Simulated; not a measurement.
**Forms of Si4Sn: one energy to predict**

These are results of DFT PBE, scalar-relativistic, plane waves, PAW, not measurements. Settings: cutoff 420 eV, Γ-centred meshes spaced at most about 0.3 Å⁻¹, and about 0.25 Å⁻¹ or finer for metals (2π included), Gaussian smearing. No spin polarisation.

Temperature and zero-point effects are left out. Rows are sorted by volume; energies count from the lowest form computed. Coordination counts Si atoms around Sn (those within 1.25 times the shortest such distance or 1.15 times the sum of covalent radii; a plus sign parts nearer from farther groups; the shortest distance is added where it is long for a bond). The table shows 6 of 9 forms computed.

```csv
row,form,source,atoms,coordination,V (Å³/atom),gap on mesh (eV),ΔE (meV/atom)
1,I4/mmm,invented,5,Sn 2+8,18.3,0,193
2,P-3m1,invented,10,Sn 8 from 3.0 Å,20.0,0,135
3,Cmmm,invented,5,Sn 6,20.7,0,279
4,R-3m,invented,5,Sn 6+6 from 3.0 Å,20.9,0,0
5,Fd-3m,invented,10,Sn 4,21.2,0,?
6,P6/mmm,invented,5,Sn 2,23.2,0,510
```

The cell of row 5:

```
Si Sn
1.0
     0.00000    4.73553    4.73553
     4.73553    0.00000    4.73553
     4.73553    4.73553    0.00000
Si Sn
8 2
Direct
  0.40977 0.40977 0.40977
  0.40977 0.40977 0.77070
  0.40977 0.77070 0.40977
  0.77070 0.40977 0.40977
  0.84023 0.84023 0.47930
  0.84023 0.84023 0.84023
  0.84023 0.47930 0.84023
  0.47930 0.84023 0.84023
  0.00000 0.00000 0.00000
  0.25000 0.25000 0.25000
```

Question: Estimate the missing energy, and say where the row ranks.

Answer: 0.48 eV/atom, which puts it above row 3 and below row 6. Counting Si atoms around Sn, row 5 has Sn 4 and the lowest form (row 4) has Sn 6+6 from 3.0 Å.

An observed structure of this formula, if there is one, may be missing.

The k mesh leaves some 4 meV/atom of noise in the energy of each metallic cell. Weakly bound directions are ill-defined at this level, which has no dispersion term (P-3m1), and this can change margins and order among such cells. The zero gap of Fd-3m may come from the functional, which often closes small gaps. Cells relaxed within their symmetry can be saddle points. Some candidate types were left out of the draw beforehand, so a known form may be missing.

The high energy of row 5 comes from its silicon network rather than from tin. The cell places Sn at the centre of a regular tetrahedron of Si, as sp³ bonding prefers, but each Si has three of its four bonds inside a compact Si₄ tetrahedron. The triangular faces force those bonds far from the tetrahedral angle, giving bent, poorly overlapping bonds as in tetrahedrane. Fourfold coordination and a satisfied octet count therefore don't make this form comparable to diamond-type silicon.

Across the table, energy tends to fall as Sn gathers more Si neighbours, though row 1 breaks the order by lying above row 2. The contacts from 3.0 Å in row 4 are too long for normal Si–Sn bonds, so its low energy probably owes more to a less strained Si framework than to many strong bonds at Sn. Si-rich Si–Sn alloys are known to keep the diamond lattice, and being lowest here doesn't show that row 4 is stable against separation into the elements.
